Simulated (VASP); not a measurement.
# Shielding tensors and field gradients of LiCl

What are the shielding tensors of LiCl? The cell is of the wurtzite type, one of the forms listed for this formula, which need not be the common one. The start is a computed cell from the Materials Project.

Program: VASP 6.6.1. Level of theory: LDA; plane waves and PAW (Cl, Li_sv), in the first sound run; inputs show where later runs differ. Results are calculated unless marked as measured.

## 1. The structure

The structure is hexagonal, space group P6_3mc (No. 186). The conventional cell has a = 3.925 Å, b = 3.925 Å, c = 6.357 Å, α = 90.00°, β = 90.00°, γ = 120.00°. Nearest to Cl lie 4 Li at 2.40 Å. Nearest to Li lie 4 Cl at 2.40 Å. Farther neighbours and most contacts between anions are not listed.

Structure file:

```
Cl Li
1.0
     3.92488    0.00000    0.00000
    -1.96244    3.39905    0.00000
     0.00000    0.00000    6.35716
Cl Li
2 2
Cartesian
  0.0000 2.2660 6.3507
  1.9624 1.1330 3.1721
  0.0000 2.2660 2.3904
  1.9624 1.1330 5.5690
```

## 2. Ground state

A ground-state run shows first whether the cell has a gap, which the next steps need; its size sets how fine their mesh has to be.

Contents of INCAR:

```
SYSTEM = LiCl
PREC = Accurate
ENCUT = 650
EDIFF = 1E-07
NELM = 100
ISMEAR = 0
SIGMA = 0.01
LREAL = .FALSE.
ALGO = Normal
GGA = CA
NBANDS = 16
LORBIT = 11
LWAVE = .FALSE.
LCHARG = .FALSE.
KPAR = 4
```

Contents of POSCAR:

```
LiCl
1.0
    3.9248822083      0.0000000000      0.0000000000
   -1.9624411042      3.3990476993      0.0000000000
    0.0000000000      0.0000000000      6.3571610000
Cl Li
2 2
Direct
    0.3333333333      0.6666666667      0.9989840000
    0.6666666667      0.3333333333      0.4989840000
    0.3333333333      0.6666666667      0.3760170000
    0.6666666667      0.3333333333      0.8760170000
```

Contents of KPOINTS:

```
Automatic mesh
0
Gamma
6 6 3
0 0 0
```

PAW data sets: Cl and Li_sv (PBE family, release 64).

Run with:

```bash
> mpirun -np 4 vasp_std
```

The program printed:

```text
[banner, memory and clock lines left out]
running    4 mpi-ranks, on    1 nodes
 distrk:  each k-point on    1 cores,    4 groups
 distr:  one band on    1 cores,    1 groups

 POSCAR found type information on POSCAR ClLi
 POSCAR found :  2 types and       4 ions
|                                                                             |
|               ----> ADVICE to this user running VASP <----                  |
|                                                                             |
|     You enforced a specific xc type in the INCAR file but a different       |
|     [... a line on the potential file left out ...]
|     I HOPE YOU KNOW WHAT YOU ARE DOING!                                     |
|                                                                             |

 LDA part: xc-table for (Slater(with rela. corr.)+CA(PZ))
 , standard interpolation
 POSCAR, INCAR and KPOINTS ok, starting setup
 FFT: planning ... GRIDC
 FFT: planning ... GRID_SOFT
 FFT: planning ... GRID
 WAVECAR not read
 entering main loop
       N       E                     dE             d eps       ncg     rms          rms(c)
DAV:   1     0.148250661790E+03    0.14825E+03   -0.10059E+04   448   0.138E+03
DAV:   2     0.138310623960E+00   -0.14811E+03   -0.14228E+03   576   0.284E+02
DAV:   3    -0.153443663976E+02   -0.15483E+02   -0.15423E+02   792   0.809E+01
DAV:   4    -0.162382162583E+02   -0.89385E+00   -0.89236E+00   680   0.175E+01
DAV:   5    -0.162889828882E+02   -0.50767E-01   -0.50761E-01   680   0.384E+00    0.282E+00
DAV:   6    -0.160505172408E+02    0.23847E+00   -0.43886E-01   584   0.329E+00    0.180E+00
DAV:   7    -0.160275373183E+02    0.22980E-01   -0.12146E-01   736   0.167E+00    0.974E-01
DAV:   8    -0.160297758331E+02   -0.22385E-02   -0.10663E-02   616   0.761E-01    0.160E-01
DAV:   9    -0.160299665944E+02   -0.19076E-03   -0.13517E-03   680   0.206E-01    0.725E-02
DAV:  10    -0.160301610514E+02   -0.19446E-03   -0.13295E-04   592   0.836E-02    0.153E-02
DAV:  11    -0.160301615276E+02   -0.47614E-06   -0.21004E-05   720   0.270E-02    0.437E-03
DAV:  12    -0.160301625487E+02   -0.10211E-05   -0.16434E-06   632   0.876E-03    0.148E-03
DAV:  13    -0.160301625583E+02   -0.95556E-08   -0.64753E-08   544   0.168E-03
   1 F= -.16030163E+02 E0= -.16030163E+02  d E =-.132783E-99
```

It took 12 s on 4 MPI ranks of Intel Xeon Platinum 8488C (Sapphire Rapids), shared host; peak memory 0.81 GiB; 46 s of CPU time.

The logs omit lines about the potential files and the build; timing stands in the text.

Parts of OUTCAR (step 2):

```text
ion  position               nearest neighbor table
   1  0.333  0.667  0.999-   3 2.40   4 2.40   4 2.40   4 2.40
   2  0.667  0.333  0.499-   4 2.40   3 2.40   3 2.40   3 2.40
   3  0.333  0.667  0.376-   1 2.40   2 2.40   2 2.40   2 2.40
   4  0.667  0.333  0.876-   2 2.40   1 2.40   1 2.40   1 2.40

  LATTYP: Found a hexagonal cell.
 ALAT       =     3.9248822083
 C/A-ratio  =     1.6197074619

 Subroutine GETGRP returns: Found 12 space group operations
 (whereof  6 operations were pure point group operations)

The static configuration has the point symmetry C_3v.
 The point group associated with its full space group is C_6v.

 Found     14 irreducible k-points:

   k-points           NKPTS =     14   k-points in BZ     NKDIM =     14   number of bands    NBANDS=     16

   dimension x,y,z NGX =    36 NGY =   36 NGZ =   54
   dimension x,y,z NGXF=    72 NGYF=   72 NGZF=  108

   ENCUT  =  650.0 eV  47.77 Ry    6.91 a.u.   8.16  8.16 13.22*2*pi/ulx,y,z

   NELECT =      20.0000    total number of electrons

 k-points in reciprocal lattice and weights: Automatic mesh
   0.00000000  0.00000000  0.00000000       0.009
   0.16666667  0.00000000  0.00000000       0.056
   0.33333333  0.00000000  0.00000000       0.056
   0.50000000  0.00000000  0.00000000       0.028
   0.16666667  0.16666667  0.00000000       0.056
   0.33333333  0.16666667  0.00000000       0.111
   0.33333333  0.33333333  0.00000000       0.019
   0.00000000  0.00000000  0.33333333       0.019
   0.16666667  0.00000000  0.33333333       0.111
[...]
0.33333333  0.16666667  0.33333333       0.222
   0.33333333  0.33333333  0.33333333       0.037

 average (electrostatic) potential at core
       1 -94.3716       2 -94.3716       3 -62.5455       4 -62.5455

 E-fermi :  -1.4063

 k-point     1 :       0.0000    0.0000    0.0000
  band No.  band energies     occupation
    ...
      6      -1.8878      2.00000
      7      -1.8878      2.00000
      8      -1.5732      2.00000
      9      -1.5732      2.00000
     10      -1.5546      2.00000
     11       3.9677      0.00000
     12       6.2727      0.00000
     13       8.1515      0.00000
     14       8.1515      0.00000
     15       8.5066      0.00000
    ...

 k-point     2 :       0.1667    0.0000    0.0000
  band No.  band energies     occupation
    ...
      6      -2.2902      2.00000
      7      -2.0405      2.00000
      8      -2.0057      2.00000
      9      -1.6381      2.00000
     10      -1.6345      2.00000
     11       4.5692      0.00000
     12       6.8112      0.00000
     13       7.8927      0.00000
     14       8.1117      0.00000
     15       8.5155      0.00000
    ...

 k-point     3 :       0.3333    0.0000    0.0000
  band No.  band energies     occupation
    ...
      6      -2.9078      2.00000
      7      -2.6547      2.00000
      8      -2.3008      2.00000
      9      -1.8785      2.00000
     10      -1.7837      2.00000
     11       5.5391      0.00000
     12       6.6961      0.00000
     13       7.0407      0.00000
     14       8.6001      0.00000
     15       8.6246      0.00000
    ...

  Total       -1.3942700     -1.3942700     -1.4815626      0.0000000      0.0000000      0.0000000
  in kB      -26.3396725    -26.3396725    -27.9887489      0.0000000      0.0000000      0.0000000
  external PRESSURE =     -26.8893646 kB  Pullay stress =       0.0000000 kB

  energy-cutoff  :      650.00
  volume of cell :       84.81
      direct lattice vectors                 reciprocal lattice vectors
     3.924882208  0.000000000  0.000000000     0.254784716  0.147100025  0.000000000
    -1.962441104  3.399047699  0.000000000     0.000000000  0.294200049  0.000000000
     0.000000000  0.000000000  6.357161000     0.000000000  0.000000000  0.157302922

 POSITION                                       TOTAL-FORCE (eV/Angst)
 -----------------------------------------------------------------------------------
     -0.00000      2.26603      6.35070        -0.000000      0.000000     -0.015857
      1.96244      1.13302      3.17212         0.000000     -0.000000     -0.015857
     -0.00000      2.26603      2.39040        -0.000000      0.000000      0.015857
      1.96244      1.13302      5.56898         0.000000     -0.000000      0.015857
 -----------------------------------------------------------------------------------
    total drift:                               -0.000000      0.000000      0.000410

  FREE ENERGIE OF THE ION-ELECTRON SYSTEM (eV)
  ---------------------------------------------------
  free  energy   TOTEN  =       -16.0301625583 eV

  energy  without entropy=      -16.0301625583  energy(sigma->0) =      -16.03016256

 total charge
# of ion       s       p       d       tot
------------------------------------------
    1        1.570   3.534   0.000   5.104
    2        1.570   3.534   0.000   5.104
    3        2.015   0.058   0.000   2.072
    4        2.015   0.058   0.000   2.072
--------------------------------------------------
tot          7.169   7.184   0.000  14.353

[... 3 further parts left out ...]
```

The gap is read on the k-mesh alone, so it is an upper bound where the band edges lie off the mesh. The PAW data sets were made with PBE, though LDA sets exist; this is a small mismatch.

A gap read on the k-mesh alone can miss the band edges.

Numbers from this step:

| Item | Value |
| --- | --- |
| free energy (TOTEN) | -16.03 eV |
| Fermi energy | -1.406 eV |
| pressure | -2.689 GPa |
| gap on the k-mesh | 5.522 eV |
| least direct gap on the k-mesh | 5.522 eV |

The cell has a gap of 5.52 eV on this mesh and a pressure of -2.7 GPa, which holds the misfit of the given cell and coordinates with this functional, and any error of cutoff, mesh and data sets.

(Continued in part 2 of 3.)

[Lines on the potential files, build, host, timing and source positions are cut from VASP's logs without a mark.]

[Logs are printed without paths, hosts, clocks, repeated set-up lines and the standing remarks that a program may print on its own settings, such as how far it seeks lower states.]

[Hosts, paths, dates, database ids (printed as entryN), source tags and the programs' standing remarks are cut or masked in the printed files.]
